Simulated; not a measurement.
**Gaps and volumes of ordered (B,Ga)Sb (zincblende)**

Small ordered supercells, each relaxed with r2SCAN; x is the share of Ga. They stand for particular orderings, not for the random alloy. No spin polarisation and no zero-point or thermal terms; whether a cell exists isn't addressed.

- GaB₃Sb₄ (Amm2, 8 atoms): the symmetry is Amm2 (No. 38, orthorhombic); conventional cell a = 3.858 Å, b = 7.771 Å, c = 11.018 Å, 20.65 Å³ an atom. Around B lie 4 Sb at 2.32–2.38 Å; around B lie 4 Sb at 2.27–2.40 Å; around Ga lie 4 Sb at 2.49–2.51 Å; around Sb lie 4 B at 2.38–2.40 Å; around Sb lie 3 B at 2.32 Å and 1 Ga at 2.51 Å; around Sb lie 2 B at 2.27 Å and 2 Ga at 2.49 Å.
- GaB₂Sb₃ (Imm2, 6 atoms): it is orthorhombic, Imm2 (No. 44); conventional cell a = 3.890 Å, b = 11.739 Å, c = 5.582 Å, 21.24 Å³ an atom. Around B lie 4 Sb at 2.29–2.33 Å; around Sb lie 3 B at 2.29–2.33 Å and 1 Ga at 2.62 Å; around Ga lie 4 Sb at 2.57–2.62 Å; around Sb lie 2 B at 2.30 Å and 2 Ga at 2.57 Å.
- GaBSb₂ (P-4m2, 4 atoms): the symmetry is P-4m2 (No. 115, tetragonal); a = 3.994 Å, c = 5.800 Å in the conventional setting, 23.13 Å³ an atom. B is surrounded by 4 Sb at 2.36 Å; Sb is surrounded by 2 B at 2.36 Å and 2 Ga at 2.58 Å; Ga is surrounded by 4 Sb at 2.58 Å.
- Ga₃BSb₄ (Cm, 8 atoms): it is monoclinic, Cm (No. 8); conventional cell a = 13.863 Å, b = 4.173 Å, c = 7.265 Å, β = 99.7°, 25.89 Å³ an atom. B has 4 Sb at 2.29–2.45 Å; Ga has 4 Sb at 2.64–2.72 Å; Ga has 4 Sb at 2.59–2.65 Å; Ga has 4 Sb at 2.59–2.64 Å; Sb has 2 B at 2.45 Å and 2 Ga at 2.64–2.72 Å; Sb has 1 B at 2.33 Å and 3 Ga at 2.65–2.66 Å; Sb has 1 B at 2.29 Å and 3 Ga at 2.60–2.61 Å; Sb has 4 Ga at 2.59–2.64 Å.

d is direct, i indirect.
```json
{"cell": "GaB3Sb4 (Amm2, 8 atoms)", "x": "0.250", "volume (Å³/atom)": "20.65", "gap, PBE (eV)": "none (overlap 0.07)", "gap, r2SCAN (eV)": "0.05 i (Γ → T)", "gap, HSE06 (eV)": "0.42 i (Γ → T)"}
{"cell": "GaB2Sb3 (Imm2, 6 atoms)", "x": "0.333", "volume (Å³/atom)": "21.24", "gap, PBE (eV)": "–", "gap, r2SCAN (eV)": "0.27 i (Γ → (1/6, -1/6, -0.406))", "gap, HSE06 (eV)": "0.62 i (Γ → (1/6, -1/6, -0.406))"}
{"cell": "GaBSb2 (P-4m2, 4 atoms)", "x": "0.500", "volume (Å³/atom)": "23.13", "gap, PBE (eV)": "none (overlap 0.17)", "gap, r2SCAN (eV)": "0.01 i (Γ → M)", "gap, HSE06 (eV)": "0.35 i (Γ → M)"}
{"cell": "Ga3BSb4 (Cm, 8 atoms)", "x": "0.750", "volume (Å³/atom)": "25.89", "gap, PBE (eV)": "0", "gap, r2SCAN (eV)": "0.05 d (Γ)", "gap, HSE06 (eV)": "0.43 d (Γ)"}
```

Spin-orbit coupling is left out, which matters wherever the heavy atoms make up the band edges.

Where bands overlap the cell is a metal at that level, and these k meshes limit energies, forces and stress. Overlaps of a few tenths of an eV in semilocal functionals can be an artefact that a hybrid or GW lifts.

The meshes of the hybrids are coarse, so their gaps aren't converged to the digits shown.

Wall time of the runs with 4 to 8 atoms in the input: PBE band structure (4 runs), 16 to 43 s each; r2SCAN single point (4 runs), 15 to 72 s each; PBE relaxation (3 runs), 40 s to 2.6 min each; r2SCAN relaxation (4 runs), 67 s to 4.6 min each; HSE06 single point (4 runs), 96 s to 12 min each. They ran on 2 to 4 threads of Arm Neoverse V2 or Intel Xeon at 2.5 GHz (Skylake/Cascade Lake), where recorded. Launch command of the longest: `dft run input.yaml --threads 4 --pin off --max-ram 6451MiB --backend cpu --events-out ev --progress --plain --runs-dir out`. This isn't a like-for-like benchmark. Some hosts were shared, and the program was a development build.
